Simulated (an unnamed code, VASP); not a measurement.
# SnTe2: VASP beside the unnamed code

```
Sn Te
1.0
     3.13584   -3.13584    0.00000
     3.13584    3.13584    0.00000
     0.00000    0.00000    4.80772
Sn Te
1 2
Cartesian
  0.0000 0.0000 2.4039
  3.1358 -1.5679 0.0000
  3.1358 1.5679 0.0000
```

Alike in both runs: task relaxation of cell and atoms; functional PBE; k mesh 4 × 4 × 4; occupations gaussian, width 0.1 eV; no spin polarisation.

|  | VASP | unnamed code |
| --- | --- | --- |
| version | VASP 6.6.1 | unnamed code |
| potentials or method | VASP PAW PBE potentials, release 64 (Sn_d, Te) | scalar-relativistic, plane waves, PAW |
| plane-wave cutoff (eV) | 600 | 420 |
| valence electrons in the cell | 26 | 46 |

```csv
,VASP,unnamed code,unnamed code less VASP
"gap on the k mesh at the Fermi level, each at its own relaxed structure (eV)",none,none,-
relaxed volume (Å³/atom),37.01,37.10,+0.088
relaxed cell length with the largest relative difference (Å),5.374,5.325,-0.0481
energy change over the relaxation (meV/atom),-259,-260,-0.9
```

A gap of «none» marks a metal or a gap that the smearing closes. The two sets of potentials don't hold the same shells in valence.

Caveats: the volume moved by over 15 %. The runs have no spin-orbit coupling, so splittings on Te are missing.

Run times:

|  | VASP | unnamed code |
| --- | --- | --- |
| wall time | not given | 27 s |
| run on | 1 core | 1 thread |
| processor | Intel Xeon Platinum 8259CL (Skylake/Cascade Lake) | Arm Neoverse V2 |
| launch command | `mpirun -np 1 vasp_std > vasp.out` | `dft run input.yaml --threads 1 --pin off --max-ram 2048MiB --backend cpu --events-out ev --progress --plain --runs-dir out` |

Each time is that of a single run on a shared host, so it is rough. The unnamed code's time covers its whole relaxation, of 8 steps. The unnamed code was a development build. These times show the scale of the cost.
